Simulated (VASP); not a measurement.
# CdS: GW0, energies updated in G, by functional

CdS, F-43m (no. 216), 2 atoms in the cell.

| Functional | Quasiparticle gap on the mesh (eV) | Gap of the starting point on the mesh (eV) | Quasiparticle gap at the zone centre (eV) | Starting gap at the zone centre (eV) | Correction of the gap between the band edges on the mesh (eV) |
|---|---|---|---|---|---|
| LDA | 2.02 | 0.86 | 2.02 | 0.86 | 1.16 |
| PBE | 2.13 | 1.13 | 2.13 | 1.13 | 1.00 |
| PBEsol | 2.09 | 0.98 | 2.09 | 0.98 | 1.11 |
| r2SCAN | 2.37 | 1.58 | 2.37 | 1.58 | 0.79 |
| HSE06 | 2.61 | 2.18 | 2.61 | 2.18 | 0.42 |
| PBE0 | 2.81 | 2.88 | 2.81 | 2.88 | -0.07 |
| HSE03 | 2.53 | 1.96 | 2.53 | 1.96 | 0.57 |
| RPBE | 2.22 | 1.31 | 2.22 | 1.31 | 0.91 |

Limits: the gaps are those between levels on the mesh, so a band edge that lies off it isn't seen.

## Input of the first row

INCAR.step1:
```
  PREC = Accurate
  ENCUT = 300
  ISMEAR = 0
  SIGMA = 0.05
  LASPH = True
  LREAL = False
  GGA = CA
  ALGO = Normal
  EDIFF = 1E-8
  NELM = 150
  LWAVE = True
  LCHARG = False
  KPAR = 4
```

INCAR.step2, as INCAR.step1 but for:
```
- ALGO = Normal
- NELM = 150
+ ALGO = Exact
+ NELM = 1
+ ISTART = 1
+ NBANDS = 236
+ LOPTICS = True
```

INCAR.step3:
```
  PREC = Accurate
  ENCUT = 300
  ISMEAR = 0
  SIGMA = 0.05
  LASPH = True
  LREAL = False
  GGA = CA
  ALGO = EVGW0
  NBANDS = 236
  NBANDSGW = 17
  ENCUTGW = 160
  NOMEGA = 96
  PRECFOCK = Fast
  ISTART = 1
  LWAVE = False
  LCHARG = False
  NELMGW = 4
  OMEGAMAX = 20
  KPAR = 4
```

KPOINTS:
```
k-points
0
Gamma
  4 4 4
```

POSCAR:
```
CdS
1.0
    0.0000000000      2.9165000000      2.9165000000
    2.9165000000      0.0000000000      2.9165000000
    2.9165000000      2.9165000000      0.0000000000
Cd S
1 1
Direct
    0.0000000000      0.0000000000      0.0000000000
    0.7500000000      0.7500000000      0.7500000000
```

Commands (each step's output is kept before the next begins):
```
cat potpaw_LDA.64/Cd_GW/POTCAR potpaw_LDA.64/S_GW/POTCAR > POTCAR
cp INCAR.step1 INCAR
mpirun -np 4 vasp_std > vasp.out
cp INCAR.step2 INCAR
mpirun -np 4 vasp_std > vasp.out
cp INCAR.step3 INCAR
mpirun -np 4 vasp_std > vasp.out
```

Changes of the last row against the first:
```
(all steps)
- GGA = CA
+ GGA = RP
- cat potpaw_LDA.64/Cd_GW/POTCAR potpaw_LDA.64/S_GW/POTCAR > POTCAR
+ cat potpaw_PBE.64/Cd_GW/POTCAR potpaw_PBE.64/S_GW/POTCAR > POTCAR
```

VASP 6.6.1 took 326 s on 4 cores (Intel Xeon Platinum 8259CL @ 2.50GHz (Skylake/Cascade Lake)), a shared host.
